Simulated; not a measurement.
Here are 2 structures of As, each relaxed with r2SCAN (a plane-wave code). No spin polarisation and no zero-point or thermal terms; whether a cell exists isn't addressed.

buckled honeycomb monolayer:
```xyz
2
Lattice="3.5749 0.0000 0.0000 -1.7875 3.0960 0.0000 0.0000 0.0000 26.4156" Properties=species:S:1:pos:R:3 pbc="T T F"
As    0.0000    2.0640    8.4694
As    1.7875    1.0320    9.8384
```
Two periodic directions, a and b.

puckered monolayer:
```cif
data_structure
_symmetry_space_group_name_H-M 'P 1'
_symmetry_Int_Tables_number 1
_cell_length_a 4.8073
_cell_length_b 3.6339
_cell_length_c 28.2704
_cell_angle_alpha 90.000
_cell_angle_beta 90.000
_cell_angle_gamma 90.000
_cell_volume 493.87
loop_
_atom_site_label
_atom_site_type_symbol
_atom_site_fract_x
_atom_site_fract_y
_atom_site_fract_z
_atom_site_occupancy
As1 As 0.07604 0.00000 0.37773 1
As2 As 0.42396 0.50000 0.37773 1
As3 As 0.57604 0.50000 0.29435 1
As4 As 0.92396 0.00000 0.29435 1
```
Periodic in the plane only; c spans the vacuum.

Task: Which is lowest in energy with r2SCAN, and by how much?

Result: Among these cells the lowest with r2SCAN is buckled honeycomb monolayer, 33 meV an atom below the next, puckered monolayer. Other structures, not computed here, could lie lower.

Task: Does the order change among the functionals that relaxed these cells?

Result: It can't be told. PBEsol, PBE agree on the lowest cell. With LDA the lowest cells aren't resolved. PBEsol: buckled honeycomb monolayer 0, puckered monolayer 16 meV an atom. LDA: buckled honeycomb monolayer 0, puckered monolayer 1 meV an atom.

Task: What gaps does HSE06 give on these cells?

Result: buckled honeycomb monolayer: 2.29 i (Γ → Γ–M (0.62)); puckered monolayer: 1.52 d (Γ) (eV; d direct, i indirect).

Task: What gaps does PBE give on these cells?

Result: buckled honeycomb monolayer: 1.67 i (Γ → Γ–M (0.60)); puckered monolayer: 0.92 d (Γ) (eV; d direct, i indirect).

The runs are scalar-relativistic, without spin-orbit coupling.

Where an edge lies off the special points, it is a point of the mesh or the k point where a search put PBE's edge or least direct gap, reused for the other functionals, whose own edges may lie a little apart.

The meshes of the hybrids are coarse, so their gaps aren't converged to the digits shown.

Run times: 16 timed runs behind this (inputs of 2 to 4 atoms) took 3.4 to 62 s of wall time each (median 28 s), on 2 threads of AMD EPYC 7R13 (Zen 3), plus one NVIDIA H100 GPU for 12 of the runs. Among them: PBE band structure (2 runs), 3.4 to 14 s each on 2 threads; r2SCAN single point (2 runs), 6.6 to 21 s each on 2 threads; LDA relaxation (2 runs), 6.5 to 23 s each on one NVIDIA H100 GPU, with 2 threads; r2SCAN relaxation (2 runs), 27 to 36 s each on one NVIDIA H100 GPU, with 2 threads; PBE relaxation (2 runs), 28 to 39 s each on one NVIDIA H100 GPU, with 2 threads; HSE06 single point (2 runs), 43 to 62 s each on one NVIDIA H100 GPU, with 2 threads. This isn't a like-for-like benchmark. The hosts were shared, and the program was a development build.
